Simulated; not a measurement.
A crystal relaxed with r2SCAN has space group P-4m2 (No. 115) and a = 4.239 Å, c = 11.996 Å.

```csv
atom,site,x,y,z
Al,1a,0.0000,0.0000,0.0000
As,2g,0.0000,0.5000,0.1097
Xx,2f,0.5000,0.5000,0.2407
As,2g,0.5000,0.0000,0.3703
Xx,1d,0.0000,0.0000,0.5000
```

With r2SCAN the gap is 0.59 eV and direct, at Γ. With HSE06 the gap is 0.89 eV and direct, at Γ. Meshes: r2SCAN 6×6×2, HSE06 4×4×2.

Task: Which element is Xx?
A. Tl
B. In
C. B
D. Ga

Result: B. Xx is In: an ordered 8-atom cell of AlIn3As4 on the zincblende lattice (P-4m2). Around Al lie 4 As at 2.50 Å; around As lie 2 Al at 2.50 Å and 2 In at 2.64 Å; around In lie 4 As at 2.63–2.64 Å; around As lie 4 In at 2.63 Å; around In lie 4 As at 2.63 Å.

Spin-unpolarised throughout. Whether this structure exists isn't addressed.

Spin-orbit coupling is left out, which matters wherever the heavy atoms make up the band edges.

The meshes of the hybrids are coarse, so their gaps aren't converged to the digits shown.

Timing: 5 timed runs behind this (inputs of 8 atoms) took 17 s to 2.8 min of wall time each (median 28 s), on 4 threads of Arm Neoverse V2. The hosts were shared with other jobs. The program was a development build.
